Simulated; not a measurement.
This script for a comparison of enthalpies under pressure of two structures of KF with the program through its Python package holds a mistake.

Script `kf_transition.py`:
```python
import warnings

import dft as az
import numpy as np

XC = "PBE"
CUTOFF_EV = 550
KSPACING = 0.36
OCCUPATIONS = "fermi_dirac"
WIDTH_EV = 0.02


def nias(A, B, a):
    return (
        az.Lattice.from_parameters(a, a, 1.6 * a, alpha=90, beta=90, gamma=120)
        .space_group(194)
        .atom(A, (0, 0, 0))
        .atom(B, (1 / 3, 2 / 3, 0.25))
    )


def cscl(A, B, a):
    return (
        az.Lattice.cubic(a)
        .space_group(221)
        .atom(A, (0, 0, 0))
        .atom(B, (0.5, 0.5, 0.5))
    )


def ground_state(name, crystal, pressure=0.0):
    calc = (
        crystal.calculation()
        .functional(XC)
        .basis(CUTOFF_EV)
        .kpoints(spacing=KSPACING)
        .occupations(OCCUPATIONS, width=WIDTH_EV)
    )
    calc = calc.relax(force_tolerance=0.02, max_steps=30, cell=True, pressure=pressure)
    return calc.run(threads=1)


def volume_per_atom(outcome):
    return abs(np.linalg.det(outcome.lattice.cell_ang)) / len(outcome.lattice.sites)

warnings.simplefilter("ignore", az.DeckWarning)

phases = {}
phases["NiAs"] = nias("K", "F", 3.78)
phases["CsCl"] = cscl("K", "F", 3.29)

pressures = [0, 5, 10, 20]
enthalpy, volume = {name: [] for name in phases}, {name: [] for name in phases}
for p in pressures:
    for name, crystal in phases.items():
        o = ground_state(name, crystal, pressure=p)
        volume[name].append(volume_per_atom(o))
        enthalpy[name].append(o.report()["energy_sigma0_ev"] / len(o.lattice.sites) + p * volume[name][-1] / 160.21766)
gap = np.array(enthalpy["CsCl"]) - np.array(enthalpy["NiAs"])
rows = [(p, va, vb, 1000 * d) for p, va, vb, d in zip(pressures, volume["NiAs"], volume["CsCl"], gap)]
print("   P (GPa)  V NiAs (A^3/atom)  V CsCl (A^3/atom)  H(CsCl) - H(NiAs) (meV/atom)")
for row in rows:
    print(f"{row[0]:10d}  {row[1]:17.3f}  {row[2]:17.3f}  {row[3]:+28.1f}")
crossings = [p0 - g0 * (p1 - p0) / (g1 - g0) for p0, p1, g0, g1 in zip(pressures, pressures[1:], gap, gap[1:]) if g0 * g1 < 0]
print("crossing near", [round(float(p), 1) for p in crossings], "GPa") if crossings else print("no crossing in this range")
```

Running `python kf_transition.py` prints:
```text
Traceback (most recent call last):
  File "kf_transition.py", line 58, in <module>
    enthalpy[name].append(o.report()["energy_sigma0_ev"] / len(o.lattice.sites) + p * volume[name][-1] / 160.21766)
                          ~~~~~~~~^^
TypeError: 'dict' object is not callable
```

Find the fault and give the corrected script.

The fault: report is a dict, not a method. Mended:

```diff
--- before
+++ after
@@ -57,3 +57,3 @@
         volume[name].append(volume_per_atom(o))
-        enthalpy[name].append(o.report()["energy_sigma0_ev"] / len(o.lattice.sites) + p * volume[name][-1] / 160.21766)
+        enthalpy[name].append(o.report["energy_sigma0_ev"] / len(o.lattice.sites) + p * volume[name][-1] / 160.21766)
 gap = np.array(enthalpy["CsCl"]) - np.array(enthalpy["NiAs"])
```

With that change:

```console
$ python kf_transition.py
   P (GPa)  V NiAs (A^3/atom)  V CsCl (A^3/atom)  H(CsCl) - H(NiAs) (meV/atom)
         0             19.966             17.307                         +62.5
         5             17.538             15.425                         -10.7
        10             16.117             14.300                         -71.6
        20             14.348             12.872                        -173.7
crossing near [4.3] GPa
```

What to keep in mind:
- At a fixed pressure a relaxation lowers the enthalpy F + PV, while F alone can rise.
- Only these two structures are compared, at zero temperature and with their symmetry kept; either may be hypothetical, and another phase may be lower than both. Differences under 10 to 15 meV an atom lie within the error of mesh and functional.
- The cells are prototypes set up for this calculation and needn't exist.
- Run time: 27 s on 1 thread of Intel(R) Xeon(R) 6975P-C (Granite Rapids) (shared host), peak memory 0.46 GiB.

(Lines on the test bed's own set-up are left out of the output.)
